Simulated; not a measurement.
Two free-standing sheets computed with an electronic-structure code: MgS (honeycomb monolayer, relaxed with r2SCAN, a = 4.077 Å); SrCl2 (2H monolayer, relaxed with r2SCAN, a = 4.187 Å). These are one-electron levels of isolated sheets against the vacuum level; interface dipoles and quasiparticle corrections are left out. The cells were built from prototypes, so some may not be known phases; spin polarisation is off.

| level | MgS valence top (eV) | MgS conduction bottom (eV) | SrCl2 valence top (eV) | SrCl2 conduction bottom (eV) |
| --- | --- | --- | --- | --- |
| PBE | -5.82 | -2.39 | -8.12 | -3.09 |
| r2SCAN | -6.09 | -1.98 | -8.50 | -3.05 |
| HSE06 | -6.53 | -2.05 | -9.09 | -2.79 |
| PBE0 | -6.92 | -1.72 | -9.49 | -2.46 |

(1) Work out the band offsets of the pair with HSE06.

(2) Which type of alignment is that, and where do carriers collect?

(3) What is the lattice mismatch?

(4) Do the edges of SrCl2 straddle the water redox levels at pH 0, −4.44 and −5.67 eV?

Results:

(1) Valence offset: -6.53 − (-9.09) = 2.56 eV, with MgS on top. Conduction offset: |-2.05 − (-2.79)| = 0.74 eV, with SrCl2 lower.

(2) Type II: holes collect in MgS and electrons in SrCl2, across an interlayer gap of -2.79 − (-6.53) = 3.74 eV. All levels in the table give this type.

(3) (4.187 − 4.077)/4.077 = +2.7 %, so a stack forms a moiré pattern or strains both layers.

(4) The conduction bottom, -2.79 eV, lies 1.65 eV above H⁺/H₂, and the valence top, -9.09 eV, 3.42 eV below O₂/H₂O: yes, before overpotentials and solvation.

Where an edge lies off the special points, it is a point of the mesh or the k point where a search put PBE's edge or least direct gap, reused for the other functionals, whose own edges may lie a little apart; PBE's own value is read along its path and can be a few hundredths of an eV high.

The meshes of the hybrids are coarse, so their gaps aren't converged to the digits shown.

For some runs the program warns that the potential is rough where the density is thin, which bears on empty states near the vacuum.

Run times: 12 timed runs behind this (inputs of 2 to 3 atoms) needed 5 to 33 s of wall time each (median 20 s), on 2 threads of AMD EPYC 7R13 (Zen 3), plus one NVIDIA H100 GPU for 8 of the runs. Of these: PBE band structure (2 runs), 5 to 11 s each on 2 threads; r2SCAN relaxation (2 runs), 17 to 20 s each on one NVIDIA H100 GPU, with 2 threads; PBE relaxation (2 runs), 16 to 21 s each on one NVIDIA H100 GPU, with 2 threads; PBE0 single point (2 runs), 32 to 33 s each on one NVIDIA H100 GPU, with 2 threads. The times give a sense of scale, and aren't a controlled comparison. The hosts were shared with other jobs. The program was a development build.
